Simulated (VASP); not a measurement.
# AlAs in VASP: one cell, several levels of theory, part 2 of 2

VASP 6.6.1, plane waves, PAW.

### 3 Single point with r2SCAN

Input file INCAR:

```
ENCUT = 520.000000
SIGMA = 0.010000
EDIFF = 1.00e-07
ALGO = Normal
METAGGA = R2SCAN
PREC = Accurate
IBRION = -1
ISIF = 2
ISMEAR = 0
NBANDS = 11
NELM = 120
NSW = 0
LASPH = .TRUE.
LCHARG = .TRUE.
LELF = .TRUE.
LWAVE = .FALSE.
LREAL = .FALSE.
```

Input file KPOINTS:

```
KPOINTS created by Atomic Simulation Environment
0
Gamma
8 8 8
0 0 0
```

Input file KPOINTS_OPT:

```
special points
6
Reciprocal
0.0000000000 0.0000000000 0.0000000000 1
-0.5000000000 -0.5000000000 0.0000000000 1
-0.3750000000 -0.3750000000 0.2500000000 1
-0.3750000000 0.0000000000 0.3750000000 1
0.0000000000 0.0000000000 0.5000000000 1
-0.5000000000 -0.2500000000 0.2500000000 1
```

Input file POSCAR:

```
Al As
 1.0000000000000000
     0.0000000000000000    2.9042199038000001    2.9042199038000001
     2.9042199038000001    0.0000000000000000    2.9042199038000001
     2.9042199038000001    2.9042199038000001    0.0000000000000000
 Al  As
   1   1
Cartesian
  0.0000000000000000  0.0000000000000000  0.0000000000000000
  1.4521099519000000  1.4521099519000000  1.4521099519000000
```

Started as:

```console
mpirun -np 1 vasp_std
```

Standard output, without the iteration lines:

```text
POSCAR found type information on POSCAR AlAs
 POSCAR found :  2 types and       2 ions
 -----------------------------------------------------------------------------
|                                                                             |
|                                                                             |
|     You enforced a specific xc type in the INCAR file but a different       |
|     I HOPE YOU KNOW WHAT YOU ARE DOING!                                     |
|                                                                             |
 -----------------------------------------------------------------------------

 LDA part: xc-table for (None), standard interpolation
 POSCAR, INCAR and KPOINTS ok, starting setup
 FFT: planning ... GRIDC
 FFT: planning ... GRID_SOFT
 FFT: planning ... GRID
 WAVECAR not read
 entering main loop
 Start KPOINTS_OPT (optional k-point list driver)
k-point batch [1-6\6]
```

OSZICAR:

```text
N       E                     dE             d eps       ncg     rms          rms(c)
DAV:   1     0.131518274339E+01    0.13152E+01   -0.31448E+03   646   0.563E+02
DAV:   2    -0.227584407859E+02   -0.24074E+02   -0.23000E+02   808   0.895E+01
DAV:   3    -0.239089858027E+02   -0.11505E+01   -0.11484E+01   789   0.197E+01
DAV:   4    -0.239187025215E+02   -0.97167E-02   -0.97161E-02   758   0.221E+00
DAV:   5    -0.239188916881E+02   -0.18917E-03   -0.18917E-03   782   0.299E-01    0.408E+00
DAV:   6    -0.226342217302E+02    0.12847E+01   -0.65397E-01   700   0.348E+00    0.235E+00
DAV:   7    -0.226397137948E+02   -0.54921E-02   -0.16930E-01   707   0.187E+00    0.100E+00
DAV:   8    -0.226462196574E+02   -0.65059E-02   -0.11720E-02   794   0.667E-01    0.180E-01
DAV:   9    -0.226461739011E+02    0.45756E-04   -0.10037E-03   740   0.143E-01    0.131E-01
DAV:  10    -0.226462277930E+02   -0.53892E-04   -0.14141E-04   740   0.868E-02    0.397E-02
DAV:  11    -0.226462259374E+02    0.18556E-05   -0.11853E-05   707   0.174E-02    0.170E-02
DAV:  12    -0.226462280627E+02   -0.21253E-05   -0.57499E-06   728   0.964E-03    0.374E-03
DAV:  13    -0.226462279382E+02    0.12450E-06   -0.12157E-06   701   0.443E-03    0.896E-04
DAV:  14    -0.226462278651E+02    0.73045E-07   -0.40396E-08   412   0.124E-03
   1 F= -.22646228E+02 E0= -.22646228E+02  d E =-.293592E-33
       N       E                     dE             ncg
DAV:   1     0.538185576654E+03   -0.13224E+04      132
DAV:   2     0.413699858494E+03   -0.12449E+03      169
DAV:   3     0.407763067033E+03   -0.59368E+01      170
DAV:   4     0.407718043706E+03   -0.45023E-01      167
DAV:   5     0.407717034615E+03   -0.10091E-02      164
DAV:   6     0.407716998532E+03   -0.36083E-04      178
DAV:   7     0.407716997496E+03   -0.10363E-05      164
DAV:   8     0.407716997454E+03   -0.41162E-07      154
```

OUTCAR, selected sections:

```text
k-points           NKPTS =     29   k-points in BZ     NKDIM =     29   number of bands    NBANDS=     11

   NELECT =       8.0000    total number of electrons

   dimension x,y,z NGX =    32 NGY =   32 NGZ =   32
   dimension x,y,z NGXF=    64 NGYF=   64 NGZF=   64

  energy-cutoff  :      520.00
  volume of cell :       48.99
      direct lattice vectors                 reciprocal lattice vectors
     0.000000000  2.904219904  2.904219904    -0.172163272  0.172163272  0.172163272
     2.904219904  0.000000000  2.904219904     0.172163272 -0.172163272  0.172163272
     2.904219904  2.904219904  0.000000000     0.172163272  0.172163272 -0.172163272

 k-points in reciprocal lattice and weights: KPOINTS created by Atomic Simulation Env
   0.00000000  0.00000000  0.00000000       0.002
   0.12500000  0.00000000  0.00000000       0.016
   0.25000000  0.00000000  0.00000000       0.016
   0.37500000  0.00000000  0.00000000       0.016
   0.50000000  0.00000000  0.00000000       0.008
   0.12500000  0.12500000  0.00000000       0.012
   0.25000000  0.12500000  0.00000000       0.047
   0.37500000  0.12500000  0.00000000       0.047
[... 21 more k-points ...]

 E-fermi :   3.1152

 k-point     1 :       0.0000    0.0000    0.0000
  band No.  band energies     occupation
      1      -8.8629      2.00000
      2       3.0334      2.00000
      3       3.0334      2.00000
      4       3.0334      2.00000
      5       5.0877      0.00000
      6       7.5974      0.00000
      7       7.5974      0.00000
      8       7.5974      0.00000
      9      12.3163      0.00000
     10      12.4022      0.00000
     11      12.4022      0.00000

 k-point     2 :       0.1250    0.0000    0.0000
  band No.  band energies     occupation
      1      -8.7180      2.00000
      2       1.6530      2.00000
      3       2.8814      2.00000
      4       2.8814      2.00000
      5       5.8793      0.00000
      6       7.8710      0.00000
      7       7.8710      0.00000
      8       7.9461      0.00000
      9      11.8537      0.00000
     10      11.8537      0.00000
     11      13.0314      0.00000

 k-point     3 :       0.2500    0.0000    0.0000
  band No.  band energies     occupation
      1      -8.3195      2.00000
      2      -0.2464      2.00000
      3       2.5759      2.00000
      4       2.5759      2.00000
      5       5.8118      0.00000
      6       8.2308      0.00000
      7       8.2308      0.00000
      8       9.6141      0.00000
      9      11.7553      0.00000
     10      11.7553      0.00000
     11      12.9295      0.00000

 k-point     4 :       0.3750    0.0000    0.0000
  band No.  band energies     occupation
      1      -7.8144      2.00000
      2      -1.7319      2.00000
      3       2.3277      2.00000
      4       2.3277      2.00000
      5       5.4929      0.00000
      6       8.1652      0.00000
      7       8.1652      0.00000
      8      11.0792      0.00000
      9      13.0163      0.00000
     10      13.0163      0.00000
     11      13.0708      0.00000

 k-point     5 :       0.5000    0.0000    0.0000
  band No.  band energies     occupation
      1      -7.5519      2.00000
      2      -2.3305      2.00000
      3       2.2368      2.00000
      4       2.2368      2.00000
      5       5.3675      0.00000
      6       8.0663      0.00000
      7       8.0663      0.00000
      8      11.2377      0.00000
      9      14.4368      0.00000
     10      15.0363      0.00000
     11      15.0363      0.00000

 k-point     6 :       0.1250    0.1250    0.0000
  band No.  band energies     occupation
      1      -8.6694      2.00000
      2       1.6757      2.00000
      3       2.5705      2.00000
      4       2.5705      2.00000
      5       6.4786      0.00000
      6       6.9988      0.00000
      7       8.3731      0.00000
      8       8.3731      0.00000
      9      10.8649      0.00000
     10      12.6798      0.00000
     11      13.3717      0.00000

 k-point     7 :       0.2500    0.1250    0.0000
  band No.  band energies     occupation
      1      -8.3530      2.00000
      2       0.2248      2.00000
      3       2.2024      2.00000
      4       2.2389      2.00000
      5       6.5993      0.00000
      6       7.3354      0.00000
      7       8.9849      0.00000
      8       8.9953      0.00000
      9      10.8951      0.00000
     10      12.7549      0.00000
     11      14.1348      0.00000

 k-point     8 :       0.3750    0.1250    0.0000
  band No.  band energies     occupation
      1      -7.8703      2.00000
      2      -1.2825      2.00000
      3       1.7874      2.00000
      4       1.9834      2.00000
      5       6.3028      0.00000
      6       7.8621      0.00000
      7       8.9922      0.00000
      8       9.5676      0.00000
      9      12.4968      0.00000
     10      13.7455      0.00000
     11      13.8695      0.00000

 k-point     9 :       0.5000    0.1250    0.0000
  band No.  band energies     occupation
      1      -7.4940      2.00000
      2      -2.1618      2.00000
      3       1.4255      2.00000
      4       1.9869      2.00000
      5       6.1561      0.00000
      6       7.8491      0.00000
      7       8.6867      0.00000
      8      11.1271      0.00000
      9      12.9288      0.00000
     10      14.8496      0.00000
     11      14.9734      0.00000

 k-point    10 :      -0.3750    0.1250    0.0000
  band No.  band energies     occupation
      1      -7.5848      2.00000
      2      -1.9634      2.00000
      3       1.2960      2.00000
      4       2.2046      2.00000
      5       6.2400      0.00000
      6       8.0068      0.00000
      7       8.5000      0.00000
      8      11.2149      0.00000
      9      12.5568      0.00000
     10      13.3324      0.00000
     11      14.8472      0.00000

 k-point    11 :      -0.2500    0.1250    0.0000
  band No.  band energies     occupation
      1      -8.0416      2.00000
      2      -0.8205      2.00000
      3       1.4721      2.00000
      4       2.5582      2.00000
      5       6.5064      0.00000
      6       8.2531      0.00000
      7       8.3727      0.00000
      8       9.7004      0.00000
      9      11.0756      0.00000
     10      13.2334      0.00000
     11      14.3073      0.00000

 k-point    12 :      -0.1250    0.1250    0.0000
  band No.  band energies     occupation
      1      -8.4872      2.00000
      2       0.6463      2.00000
      3       2.0564      2.00000
      4       2.8687      2.00000
      5       6.5434      0.00000
      6       7.7596      0.00000
      7       7.9920      0.00000
      8       8.9816      0.00000
      9      10.9664      0.00000
     10      12.1570      0.00000
     11      14.0354      0.00000

 k-point    13 :       0.2500    0.2500    0.0000
  band No.  band energies     occupation
      1      -8.1314      2.00000
      2      -0.1270      2.00000
      3       1.7663      2.00000
      4       1.7663      2.00000
      5       5.9817      0.00000
      6       7.0586      0.00000
      7      10.0816      0.00000
      8      10.0816      0.00000
      9      10.6807      0.00000
     10      13.5116      0.00000
     11      15.5816      0.00000

 k-point    14 :       0.3750    0.2500    0.0000
  band No.  band energies     occupation
      1      -7.7248      2.00000
      2      -1.1067      2.00000
      3       1.1891      2.00000
      4       1.5027      2.00000
      5       5.9259      0.00000
      6       7.0974      0.00000
      7       9.8951      0.00000
      8      10.5592      0.00000
      9      12.8156      0.00000
     10      14.4210      0.00000
     11      15.7565      0.00000

 k-point    15 :       0.5000    0.2500    0.0000
  band No.  band energies     occupation
      1      -7.3350      2.00000
      2      -1.8700      2.00000
      3       0.4667      2.00000
      4       1.4969      2.00000
      5       5.9686      0.00000
      6       8.4402      0.00000
      7       9.6597      0.00000
      8      10.2616      0.00000
      9      13.6152      0.00000
     10      14.8528      0.00000
     11      16.1260      0.00000

 k-point    16 :      -0.3750    0.2500    0.0000
  band No.  band energies     occupation
      1      -7.2812      2.00000
      2      -1.9387      2.00000
      3       0.0745      2.00000
      4       1.7478      2.00000
      5       6.2359      0.00000
      6       9.1254      0.00000
      7       9.8351      0.00000
      8      10.7645      0.00000
      9      11.9053      0.00000
     10      12.5016      0.00000
     11      16.0992      0.00000

[... the tables of k-points 17 to 29 left out ...]

  Total       -1.3884753     -1.3884753     -1.3884753      0.0000000      0.0000000     -0.0000000
  in kB      -45.4077785    -45.4077785    -45.4077785      0.0000000      0.0000000     -0.0000000
  external PRESSURE =     -45.4077785 kB  Pullay stress =       0.0000000 kB

 POSITION                                       TOTAL-FORCE (eV/Angst)
 -----------------------------------------------------------------------------------
      0.00000      0.00000      0.00000        -0.000000     -0.000000     -0.000000
      1.45211      1.45211      1.45211         0.000000      0.000000      0.000000
 -----------------------------------------------------------------------------------
    total drift:                               -0.000002     -0.000002     -0.000002

  FREE ENERGIE OF THE ION-ELECTRON SYSTEM (eV)
  ---------------------------------------------------
  free  energy   TOTEN  =       -22.6462278651 eV

  energy  without entropy=      -22.6462278651  energy(sigma->0) =      -22.64622787
```

Hardware: 1 MPI rank of Intel Xeon 6975P-C, shared host.

The levels at the points of KPOINTS_OPT are read from vasprun.xml.

Levels at the named points, in eV from the top of band v (v: the last filled band by count, c: the next):

| point | v−1 | v | c | c+1 |
| --- | --- | --- | --- | --- |
| Γ | 0.00 | 0.00 | 2.05 | 4.56 |
| X | -2.07 | -2.07 | 1.90 | 2.66 |
| U | -3.19 | -1.72 | 2.64 | 5.25 |
| K | -3.19 | -1.72 | 2.64 | 5.25 |
| L | -0.80 | -0.80 | 2.33 | 5.03 |
| W | -2.98 | -2.63 | 4.68 | 5.75 |

r2SCAN gives an indirect gap of 1.90 eV, from Γ to X; the least direct gap is 2.05 eV. Pressure: -4.54 GPa; the forces vanish within 0.01 eV/Å.

The maps below are laid out on this run's own conventional cell (a, b, c = 5.808, 5.808, 5.808 Å).

Density in a lattice plane of the grid's cell (edges 5.81 and 5.81 Å, at 0.000 of the third edge), which holds Al.

Values in e/Å³, 12 rows by 12 columns:
```
0.09 0.16 0.18 0.11 0.06 0.03 0.02 0.03 0.06 0.11 0.18 0.16
0.16 0.18 0.18 0.14 0.09 0.06 0.04 0.06 0.09 0.14 0.18 0.18
0.10 0.11 0.14 0.15 0.14 0.11 0.10 0.11 0.14 0.15 0.14 0.11
0.04 0.06 0.09 0.14 0.18 0.18 0.16 0.18 0.18 0.14 0.09 0.06
0.02 0.03 0.06 0.11 0.18 0.16 0.09 0.16 0.18 0.11 0.06 0.03
0.02 0.02 0.04 0.10 0.16 0.09 0.00 0.09 0.16 0.10 0.04 0.02
0.02 0.03 0.06 0.11 0.18 0.16 0.09 0.16 0.18 0.11 0.06 0.03
0.04 0.06 0.09 0.14 0.18 0.18 0.16 0.18 0.18 0.14 0.09 0.06
0.10 0.11 0.14 0.15 0.14 0.11 0.10 0.11 0.14 0.15 0.14 0.11
0.16 0.18 0.18 0.14 0.09 0.06 0.04 0.06 0.09 0.14 0.18 0.18
0.09 0.16 0.18 0.11 0.06 0.03 0.02 0.03 0.06 0.11 0.18 0.16
0.00 0.09 0.16 0.10 0.04 0.02 0.02 0.02 0.04 0.10 0.16 0.09
```
Columns run along the first of these edges and rows up along the second, over one cell in 12 and 12 even steps from the bottom left corner. Atoms in the plane (fractional): Al at (0.00, 0.00), Al at (0.50, 0.50).

ELF in the same plane.

Ten even steps from '0' (0.00) to '9' (0.72):
```
003566421000000012466530
136998642100000124689963
468999764310001346799986
557998876532123567889975
345788888754345788888754
123567889975557998876532
001346799986468999764310
000124689963136998642100
000012466530003566421000
000001345310001354310000
000012466530003566421000
000124689963136998642100
001346799986468999764310
123567889975557998876532
345788888754345788888754
557998876532123567889975
468999764310001346799986
136998642100000124689963
003566421000000012466530
001354310000000001345310
```
Columns run along the first of these edges and rows up along the second, over one cell in 24 and 20 even steps from the bottom left corner. Atoms in the plane (fractional): Al at (0.00, 0.00), Al at (0.50, 0.50).

Both are smooth fields of the valence electrons: close to the nuclei they are not physical.

The highest ELF values outside the cores: 0.93 on the Al–As line, 1.2 Å from Al.

### 4 Results

What follows sums up all 2 parts.

```
 level  gap (eV)  pressure (GPa)  unnamed: gap (eV)  unnamed: pressure (GPa)
   PBE      1.46           -2.43              1.46                   -2.56
r2SCAN      1.90           -4.54              1.91                   -4.48
```

In words: The gap spans 1.46 eV (PBE) to 1.90 eV (r2SCAN). The pressure is highest with PBE (-2.4 GPa) and lowest with r2SCAN (-4.5 GPa), which orders the cells that they would relax to. The two programs agree on the gap within 0.02 eV, far less than the spread between functionals. Datasets and cutoffs are each program's own. VASP's cell holds 8 valence electrons and the unnamed code's 18.

Wall-clock times with 2 atoms in the input: PBE single point, 7.1 s; r2SCAN single point, 24 s. They ran on one MPI rank of Intel Xeon 6975P-C. The times give a sense of scale, and aren't a controlled comparison. The machines were shared, so the times are rough.
